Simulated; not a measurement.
**How far is this Cd₅Te₂Se₃ from the hull?**

Theory: DFT PBE, scalar-relativistic, plane waves, PAW. Settings: cutoff 420 eV, Γ-centred meshes spaced at most about 0.3 Å⁻¹ (2π included), Gaussian smearing. No spin polarisation.

Formation energies are uncorrected and refer to the elements' standard structures at the same level.

These are static total energies at zero pressure. Spin–orbit coupling, which can matter for Te, is left out. The reference forms of Se and Te are held partly by dispersion forces, which this level lacks.

The competitors are the elements and 10 reference phases of this chemical system (from databases or known types, among them Cd2TeSe, Cd4Te3Se, Cd4TeSe3, CdSe, CdSe2, CdTe, CdTe2, Te3Se), relaxed at the same level; other known phases may be missing.

The candidate was reached from: Te and Se ordered on zinc blende sites.

Space group I-4m2 (No. 119). a = 4.510 Å, b = 4.510 Å, c = 31.706 Å, α = 90.00°, β = 90.00°, γ = 90.00°
| atom | site | symmetry | x | y | z |
| --- | --- | --- | --- | --- | --- |
| Cd | 4e | 2mm. | 0.5000 | 0.5000 | 0.2969 |
| Cd | 4e | 2mm. | 0.0000 | 0.0000 | 0.3910 |
| Cd | 2a | -4m2 | 0.0000 | 0.0000 | 0.0000 |
| Te | 4f | 2mm. | 0.0000 | 0.5000 | 0.4455 |
| Se | 4f | 2mm. | 0.5000 | 0.0000 | 0.3439 |
| Se | 2c | -4m2 | 0.0000 | 0.5000 | 0.2500 |

The lowest competing mixture at this composition:

```csv
phase,space group,source,share of atoms,ΔE_f (eV/atom)
CdSe,F-43m (No. 216),Materials Project,0.6000,-0.633
CdTe,F-43m (No. 216),COD,0.4000,-0.464
```

Task: What are the hull's energy here, the candidate's formation energy and its margin?

Result: The hull lies at -0.565 eV/atom, the weighted sum of the last column. The candidate has -0.555 eV/atom, which is 10 meV/atom above it. The candidate matches no cell in the subsets of the Crystallography Open Database and the Materials Project at hand. Such a margin is small enough for a metastable phase. Whether it is a true minimum wasn't tested by phonons.
